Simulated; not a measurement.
The calculation used DFT PBE, scalar-relativistic, plane waves, PAW. Cutoff 420 eV, Γ-centred 8×8×4 mesh (8-atom cell), Gaussian smearing of 0.02 eV, no spin polarisation.

The zero of energy is the elements' standard structures at the same level; no fitted shifts are applied.

Question: Propose a candidate for a tetragonal narrow-gap semiconductor with formula Cd4TeSe3, with a gap near 0.4 eV, a formation energy near −0.58 eV/atom and a density near 5.40 g/cm³, in a cell of 8 atoms.

Answer: Cd4TeSe3, space group P-4m2 (No. 115). Around Cd on its first site lie 4 Se at 2.69–2.70 Å; around Cd on its second site lie 2 Se at 2.70 Å and 2 Te at 2.83 Å; Te is surrounded by 4 Cd at 2.83 Å; around Se on a site of symmetry -4m2 lie 4 Cd at 2.69 Å; 1 more site not described.

```cif
data_structure
_symmetry_space_group_name_H-M 'P 1'
_symmetry_Int_Tables_number 1
_cell_length_a 4.4640
_cell_length_b 4.4640
_cell_length_c 12.5594
_cell_angle_alpha 90.000
_cell_angle_beta 90.000
_cell_angle_gamma 90.000
_cell_volume 250.27
loop_
_atom_site_label
_atom_site_type_symbol
_atom_site_fract_x
_atom_site_fract_y
_atom_site_fract_z
_atom_site_occupancy
Cd1 Cd 0.50000 0.00000 0.87997 1
Cd2 Cd 0.00000 0.50000 0.12003 1
Cd3 Cd 0.50000 0.00000 0.36135 1
Cd4 Cd 0.00000 0.50000 0.63865 1
Te1 Te 0.00000 0.00000 0.50000 1
Se1 Se 0.00000 0.00000 0.00000 1
Se2 Se 0.50000 0.50000 0.24042 1
Se3 Se 0.50000 0.50000 0.75958 1
```

* Volume per atom: 31.28 Å³
* Density: 5.40 g/cm³
* Energy over the elements: −0.581 eV/atom
* Gap on the 8×8×4 mesh of the 8-atom cell: 0.38 eV

The cell was found from a structure generator's guess, not taken from experiment. The answer needn't be unique; the calculation gave this one.

Spin–orbit coupling, which can matter for Te, is left out. Kohn–Sham gaps at this level usually fall short of measured ones. The missing spin–orbit coupling can work the other way here. The reference forms of Se and Te are held partly by dispersion forces, which this level lacks. Small gaps are read on the mesh alone, and bands can cross between its points. Symmetry constrained the relaxation, so the result can be a saddle point.

Wall times with 8 atoms in the input, where recorded: PBE single point, 27 s; PBE cell relaxation (2 runs), 2.3 to 11 min each. They ran on one thread of Intel Xeon at 2.5 GHz (Skylake/Cascade Lake). Launch command: `dft run input.yaml --threads 1 --pin off --max-ram 2560MiB --backend cpu --events-out ev --progress --plain --runs-dir out`. The times give a sense of scale, and aren't a controlled comparison. The hosts were shared, so the times are rough. The program was a development build.
